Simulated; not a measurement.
# BaO (rocksalt structure)

The computed numbers are results of r²SCAN, scalar-relativistic (no spin polarisation) in a plane-wave PAW code at 500 eV, Γ-centred 8×8×8 mesh, 0.05 eV Gaussian smearing; PAW files: the program's generated set soft_2.

```
CELL_PARAMETERS angstrom
0.00000 2.77199 2.77199
2.77199 0.00000 2.77199
2.77199 2.77199 0.00000
ATOMIC_POSITIONS crystal
Ba 0.50000 0.50000 0.50000
O 0.00000 0.00000 0.00000
```

The compound is reported in the structure type of the start.

Cell and atoms are those of this level's equilibrium.

Elastic constants come from the stress of slightly strained cells with relaxed atoms, in GPa, Voigt order xx, yy, zz, yz, xz, xy in the Cartesian frame of the vectors above.

```
131.4  48.1  48.1   0.0   0.0   0.0
 48.1 131.4  48.1   0.0   0.0   0.0
 48.1  48.1 131.4   0.0   0.0   0.0
  0.0   0.0   0.0  34.6   0.0   0.0
  0.0   0.0   0.0   0.0  34.6   0.0
  0.0   0.0   0.0   0.0   0.0  34.6
```

Problem. Work out the Voigt, Reuss and Hill moduli.

Solution. Voigt: K = (C11 + C22 + C33 + 2(C12 + C13 + C23))/9 = 76 GPa, G = (C11 + C22 + C33 − C12 − C13 − C23 + 3(C44 + C55 + C66))/15 = 37 GPa. Reuss, from the compliances S = C⁻¹: K = 76 GPa, G = 37 GPa. Hill means: K = 76 GPa, G = 37 GPa.

Problem. And Young's modulus, Poisson's ratio, Pugh's ratio and the anisotropy?

Solution. E = 9KG/(3K + G) = 96 GPa, ν = (3K − 2G)/(6K + 2G) = 0.29, K/G = 2.04 (over the 1.75 that Pugh's rule, made for metals, takes as the line between brittle and ductile), universal anisotropy index 5G_V/G_R + K_V/K_R − 6 = 0.04. The eigenvalues of C are 35, 35, 35, 83, 83, 228 GPa, all positive.

Problem. What sound velocities and Debye temperature follow for a polycrystal?

Solution. With a density of 5.977 g/cm³ (mean mass 76.7 u, 21.30 Å³/atom), K = 75.9 and G = 37.3 GPa from the unrounded constants, v_l = √((K + 4G/3)/ρ) = 4580 m/s and v_t = √(G/ρ) = 2500 m/s. The mean [(1/v_l³ + 2/v_t³)/3]^(−1/3) is 2790 m/s, and θ_D = (ħ/k_B)(6π²/V)^(1/3) v_m ≈ 300 K, with V the volume an atom. This is the low-temperature, elastic estimate.

For a cubic crystal three numbers say it all: C11 = 131.4, C12 = 48.1, C44 = 34.6 GPa. K = (C11 + 2C12)/3 = 75.9 GPa. The two shear moduli are C44 and C′ = (C11 − C12)/2 = 41.7 GPa, so Zener's ratio C44/C′ is 0.83: the crystal is stiffest along ⟨100⟩ and softest along ⟨111⟩. The Cauchy pressure C12 − C44 is 14 GPa; pair forces would make it zero if every atom sat on a centre of inversion, as here.

The equation of state, an independent route, gives B0 = 76 GPa, against 76 GPa here.

Run time: 9.4 s on 4 threads of Arm Neoverse V1, on a shared host, peak memory 0.51 GiB.

 Spin–orbit coupling, which matters for such heavy elements, is left out.
